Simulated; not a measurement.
# Calculated gradients around a point defect for CsPbBr3 with iodine replacing Br

Defect: iodine replacing Br, neutral cell, 20 atoms; a supercell of CsPbBr3 (cubic perovskite type, Pm-3m) built from a structure deposited in the COD, with the ions relaxed around the defect (PBE).

Space group I4/mmm (No. 139); a = 11.7400, c = 11.7400 Å.

```
site  Wyckoff  site symmetry       x       y       z
  Cs       8h           m.2m  0.7505  0.2495  0.5000
 Pb5       4e            4mm  0.5000  0.5000  0.7576
 Pb6       4d           -4m2  0.0000  0.5000  0.7500
   I       2a          4/mmm  0.5000  0.5000  0.5000
Br10       4c           mmm.  0.5000  0.0000  0.0000
Br12       2b          4/mmm  0.5000  0.5000  0.0000
Br13      16n            .m.  0.5000  0.2498  0.7513
```

One atom of each set is listed; the run and its k-mesh use a cell of 20 atoms with edges of 10.17, 10.17, 10.17 Å.

The numbers come from a DFT calculation (r2SCAN, plane waves and PAW, scalar-relativistic, 500 eV cutoff, Γ-centred 2×2×2 k-points, Fermi–Dirac smearing 0.01 eV).

Conventions: |V_zz| ≥ |V_yy| ≥ |V_xx|, η = (V_xx − V_yy)/V_zz, C_Q = eQV_zz/h.

Moments used: Q(127I) = -688.2 mb; Q(133Cs) = -3.430 mb; Q(79Br) = 308.7 mb. A dash for C_Q marks nuclei without such a moment.

The last gradient column comes from a run on the pure host: its own cell of 5 atoms at the same lattice, r2SCAN, 6×6×6 k-points, ions relaxed with PBE. Small differences can come from the two k-meshes.

(1) What gradients do the nuclei at and around the defect feel?

## Answers

(1) The run is not spin-polarised.

```csv
site,atoms alike,distance (Å),V_zz (10²¹ V/m²),η,C_Q (MHz),V_zz (η) in the pure host
I,1,0.00,25.4,0.00,-423,Br 18.74 (0.00)
Pb5,2,3.02,-10.18,0.00,–,0.00
Cs,4,4.16,-0.095,0.16,0.008,0.00
Br13,8,4.16,18.08,0.02,135,18.74 (0.00)
Br10,2,5.87,17.87,0.02,133,18.74 (0.00)
Br12,1,5.87,17.22,0.00,129,18.74 (0.00)
Pb6,2,6.56,0.16,0.00,–,0.00
```

Against the pure host, among the host's own atoms, the gradient tensor moves most on Pb5 at 3.02 Å, by 10.18 along its most changed direction (V_zz from 0.00 to -10.18); on Pb6, the farthest listed (6.56 Å), it moves by 0.16.

The impurity has 2 Pb at 3.02 Å, angle 180°.

The defect repeats with the cell of 20 atoms, so it feels its images. Br10, Br12 and Pb6 lie about as near to a second image as to the first, so V_zz and η there (zeros too) aren't those beside a lone defect. The relaxation keeps the site symmetry 4/mmm of the start, so the impurity can't leave its site, and an angle of 180° at it is imposed, not found; a start off the site could end lower. This high-symmetry form of CsPbBr3 is unstable when cold, to tilts of the octahedra. The symmetry of the cell holds that distortion back, wholly or in part, and it would change the field gradients, the more the larger the distortion. Spin–orbit coupling is left out, which by the program's warning shifts gradients at and beside Pb by some per cent, and by up to a factor of two. With these PAW files V_zz is typically within 2 to 3 % of all-electron values, but misses above 10 % occur on I.

Of two timed runs behind this (inputs of 5 to 20 atoms), the shorter needed 46 s of wall time and the longer 47 s, on one thread of Arm Neoverse N1 or Intel Xeon 6975P-C (Granite Rapids). Launch command: `dft run input.yaml --threads 1 --pin off --max-ram 3072MiB --backend cpu --events-out ev --progress --plain --runs-dir out`. The machines were shared, and the program was a development build.
